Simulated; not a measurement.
# MgH2: a single-point run

Aim: a sound single-point run of MgH2. The structure is shown as the input types it. The cell is built on a prototype (fluorite) and needn't be the phase found in nature.

Computed with an electronic-structure code (density functional or hybrid calculation with the settings of its input, plane waves (as first typed), unless a step's input says otherwise).

2 further runs of the same task are left out: 1 for a known fault of the program, 1 that didn't finish.

### 1 The structure to begin with

The structure is cubic, space group Fm-3m (No. 225). The conventional cell has a = 4.730 Å, b = 4.730 Å, c = 4.730 Å, α = 90.00°, β = 90.00°, γ = 90.00°. Mg (site symmetry m-3m) is surrounded by 8 H at 2.05 Å. Around H (site symmetry -43m) lie 4 Mg at 2.05 Å.

Structure file:

```cif
data_structure
_symmetry_space_group_name_H-M 'P 1'
_symmetry_Int_Tables_number 1
_cell_length_a 3.3446
_cell_length_b 3.3446
_cell_length_c 3.3446
_cell_angle_alpha 60.000
_cell_angle_beta 60.000
_cell_angle_gamma 60.000
_cell_volume 26.45
loop_
_atom_site_label
_atom_site_type_symbol
_atom_site_fract_x
_atom_site_fract_y
_atom_site_fract_z
_atom_site_occupancy
Mg1 Mg 0.00000 0.00000 0.00000 1
H1 H 0.25000 0.25000 0.25000 1
H2 H 0.75000 0.75000 0.75000 1
```

### 2 Input and run

input.yaml

```yaml
crystal:
  lattice:
    - [0.0, 2.364961328, 2.364961328]
    - [2.364961328, 0.0, 2.364961328]
    - [2.364961328, 2.364961328, 0.0]
  atoms:
    - { symbol: Mg, position: [0.0, 0.0, 0.0] }
    - { symbol: H, position: [0.25, 0.25, 0.25] }
    - { symbol: H, position: [0.75, 0.75, 0.75] }
kpoints:
  mp_grid: { grid: [6, 6, 6] }
hamiltonian:
  xc: r2scan
scf:
  occupations: { method: fermi_dirac, width: 0.02 }
  n_extra_bands: 4
  max_iter: 97
output:
  forces: true
  stress: true
  eigenvalues: true
basis:
  ecutwfc: 120
```

Command:

```console
> dft run input.yaml --threads 4 --pin off --max-ram 3686MiB --backend cpu --events-out ev --progress --plain --runs-dir out
```

Q: Will this input give a usable result? If not, why, and what should change?

The program finished normally, with warnings (cutoff below recommended). Its log warns: «basis.ecutwfc = 120 eV is below the records' recommended 500 eV ...»

The suspect setting: basis.ecutwfc is 120. With so few plane waves the basis is incomplete by a wide margin. The potentials' recommended cutoff is 500 eV.

The test: delete basis.ecutwfc (the default then holds).

Of two timed runs behind this (inputs of 3 atoms), the shorter needed 0.23 s of wall time and the longer 0.43 s, on 4 threads (processor not recorded). Among them: r2SCAN single point, 0.43 s. The program was a development build.
